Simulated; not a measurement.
**MgF2: strong compression**

The task here is to estimate one member of a computed series from the others.

Computed with an electronic-structure code (DFT r²SCAN, with the methods named in each step, unless a step's input says otherwise).

**The starting structure**

Symmetry: P4_2/mnm, No. 136, tetragonal system. The conventional cell has a = 4.622 Å, b = 4.622 Å, c = 3.046 Å, α = 90.00°, β = 90.00°, γ = 90.00°. Mg (site symmetry mmm) has 6 F at 1.98 to 1.99 Å in its first shell of neighbours. F (site symmetry m2m) has 3 Mg at 1.98 to 1.99 Å in its first shell of neighbours.

Coordinates:

```xyz
6
Lattice="4.6223 0.0000 0.0000 0.0000 4.6223 0.0000 0.0000 0.0000 3.0459" Properties=species:S:1:pos:R:3 pbc="T T T"
Mg    0.0000    0.0000    0.0000
Mg    2.3112    2.3112    1.5229
F     1.4000    1.4000    0.0000
F     3.2223    3.2223    0.0000
F     3.7112    0.9111    1.5229
F     0.9111    3.7112    1.5229
```

Whether this phase is the stable one at these pressures isn't tested.

Atoms are numbered in the order of the input: Mg1, Mg2, F3, F4, F5, F6.

Set-up of the first run:

The input, input.yaml:

```yaml
crystal:
  lattice:
    - [4.6223166118, 0.0, 0.0]
    - [0.0, 4.6223166118, 0.0]
    - [0.0, 0.0, 3.0458815233]
  atoms:
    - { symbol: Mg, position: [0.0, 0.0, 0.0] }
    - { symbol: Mg, position: [0.5, 0.5, 0.5] }
    - { symbol: F, position: [0.3028878113, 0.3028878113, 0.0] }
    - { symbol: F, position: [0.6971121887, 0.6971121887, 0.0] }
    - { symbol: F, position: [0.8028878113, 0.1971121887, 0.5] }
    - { symbol: F, position: [0.1971121887, 0.8028878113, 0.5] }
kpoints:
  mp_grid: { grid: [7, 7, 10] }
  band_path:
    path:
      - [0.0, 0.0, 0.0]
      - [0.0, 0.5, 0.0]
      - [0.5, 0.5, 0.0]
      - [0.0, 0.0, 0.0]
      - [0.0, 0.0, 0.5]
      - [0.0, 0.5, 0.5]
      - [0.5, 0.5, 0.5]
      - [0.0, 0.0, 0.5]
      - [0.0, 0.5, 0.0]
    npoints: 14
scf:
  occupations: { method: fermi_dirac, width: 0.1 }
hamiltonian:
  xc: r2scan
  pseudopotentials: { kind: all_electron, lapw: { basis_error: 0.001 } }
output:
  forces: true
  stress: true
  eigenvalues: true
  populations: true
  dos: { projected: true, de: 0.2, e_range: [-14, 8] }
```

Command:

```
$ dft run input.yaml --threads 2 --pin off --max-ram 5120MiB --backend cpu --events-out ev --progress --plain --runs-dir out
```

Among the steps run: The reference volume, LAPW; Volume scaled by 1, crystal datasets; Volume scaled by 0.94, LAPW; Volume scaled by 0.88, LAPW; Volume scaled by 0.88, crystal datasets; Volume scaled by 0.8, LAPW; Volume scaled by 0.8, crystal datasets; Volume scaled by 0.72, LAPW; Volume scaled by 0.62, LAPW; Volume scaled by 0.62, crystal datasets.

One of the session's tables, all rows but one given; the rest of the session is left out.

| method | volume over the first | volume (Å³/atom) | pressure (GPa) | gap on the k mesh (eV) | largest force (eV/Å) |
| --- | --- | --- | --- | --- | --- |
| LAPW | 1 | 10.846 | -0.17 | 8.07 | 0.006 |
| LAPW | 0.94 | 10.196 | 7.25 | 8.51 | 0.002 |
| LAPW | 0.88 | 9.545 | 17.56 | 9.02 | 0.005 |
| LAPW | 0.8 | 8.677 | 37.96 | 9.79 | 0.002 |
| LAPW | 0.72 | 7.809 | 70.44 | 10.72 | 0.010 |
| LAPW | 0.62 | ? | ? | ? | ? |
| PAW | 1 | 10.846 | -0.01 | 8.07 | 0.005 |
| PAW | 0.94 | 10.196 | 7.42 | 8.51 | 0.001 |
| PAW | 0.88 | 9.545 | 17.72 | 9.02 | 0.004 |
| PAW | 0.8 | 8.677 | 38.10 | 9.79 | 0.000 |
| PAW | 0.72 | 7.809 | 70.52 | 10.72 | 0.006 |
| PAW | 0.62 | 6.725 | 141.82 | 12.12 | 0.000 |
| PAW (cutoff 600 eV) | 0.62 | 6.725 | 141.76 | 12.12 | 0.002 |
| PAW (partial_waves polarizable) | 0.72 | 7.809 | 70.52 | 10.72 | 0.006 |
| crystal datasets | 1 | 10.846 | -0.17 | 8.07 | 0.006 |
| crystal datasets | 0.88 | 9.545 | 17.56 | 9.02 | 0.005 |
| crystal datasets | 0.8 | 8.677 | 37.96 | 9.79 | 0.003 |
| crystal datasets | 0.62 | 6.725 | 141.86 | 12.12 | 0.004 |

**Question.** Estimate the row for LAPW, 0.62.

As computed: volume (Å³/atom): 6.725; pressure (GPa): 141.84; gap on the k mesh (eV): 12.12; largest force (eV/Å): 0.004.

Limits of these values: Warnings in the runs' records: crystal datasets made.

Time and hardware: 24 timed runs behind this (inputs of 6 atoms) took 5.7 to 52 s of wall time each (median 27 s), on 2 threads of Arm Neoverse V1. The hosts were shared with other jobs. The program was a development build.
